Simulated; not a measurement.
## Al5Ni3Pd2: balancing the decomposition

The calculation used DFT PBE, scalar-relativistic, plane waves, PAW. All cells share a 420 eV cutoff and Γ-centred k meshes spaced at most about 0.3 Å⁻¹ (about 0.25 or finer for metals, 2π included). No spin polarisation.

Formation energies are uncorrected and refer to the elements' standard structures at the same level.

These are static total energies at zero pressure. For metals, differences of a few meV/atom aren't resolved.

A trial structure of Al5Ni3Pd2 (reached from: Ni/Pd ordered on a cell of AlNi; relaxed: space group P4/mmm (No. 123), a = 2.944 Å, c = 15.111 Å) has a formation energy of -0.726 eV/atom. At its composition the lowest mixture among the elements and 17 reference phases computed alike (others may be missing) consists of these:

| phase | source | ΔE_f (eV/atom) |
| --- | --- | --- |
| AlNi (P4/mmm) | Materials Project | -0.653 |
| AlPd (P2_13) | Materials Project | -0.901 |

Q: Write the balanced decomposition and find its energy per atom, per formula unit and per mole of formula units.

A: Balancing Al, Ni and Pd gives Al5Ni3Pd2 → 3 AlNi + 2 AlPd. The left side holds 10 atoms, and the products take 6/10 (AlNi) and 4/10 (AlPd) of them. The mixture therefore lies at 6/10 × (-0.653) + 4/10 × (-0.901) = -0.752 eV/atom. The reaction energy is -0.752 − (-0.726) = -0.026 eV/atom. Times 10 atoms that is -0.260 eV per Al5Ni3Pd2, and times 96.485 it is -25 kJ per mole of Al5Ni3Pd2. Decomposition is downhill, so the trial structure is unstable against this mixture. A margin this small is within the errors of the functional.
